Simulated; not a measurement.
# LuBRh3 with basis.ecutwfc, scf.max_iter changed

All numbers are calculated (PBEsol, no spin polarisation, no spin-orbit coupling; PAW set soft_2, 420 eV, k-mesh 8×8×8), not measured. These are the settings of the reference run.

Cell:

```
Lu Rh B
1.0
     4.12095    0.00000    0.00000
     0.00000    4.12095    0.00000
     0.00000    0.00000    4.12095
Lu Rh B
1 3 1
Direct
  0.00000 0.00000 0.00000
  0.00000 0.50000 0.50000
  0.50000 0.00000 0.50000
  0.50000 0.50000 0.00000
  0.50000 0.50000 0.50000
```

The reference run of this cell is solved again as a single point with these keys changed:

| key | reference run | changed run |
| --- | --- | --- |
| basis.ecutwfc | 420 | 50 eV |
| scf.max_iter | not typed | 50 |

Q: How far do the results move?

A: 

```
                                    quantity  reference run  changed run
energy, changed less reference (meV an atom)              0    1035808.9
                              pressure (GPa)            0.0      -8850.3
                        largest force (eV/Å)           0.00         0.00
                        gap on the mesh (eV)           0.00         0.00
```

The energy moves by 1035809 meV an atom (5179.04 eV for the cell). It took 13 iterations from the trained starting density. The change was made on purpose as a fault (a cutoff far too low); the changed values aren't properties of LuBRh3.

Caveats: a single point, atoms not relaxed again; the changed cutoff lies under the advised one, so the shift is an error of the basis.

Of two timed runs behind this (inputs of 5 atoms), the shorter took 0.53 s of wall time and the longer 8.4 s, on 8 threads of Arm Neoverse V1. Of these: PBEsol cell relaxation, 8.4 s. Launch command: `dft run input.yaml --threads 8 --pin off --max-ram 14336MiB --backend cpu --events-out ev --progress --plain --runs-dir out`. The hosts were shared with other jobs. The program was a development build.
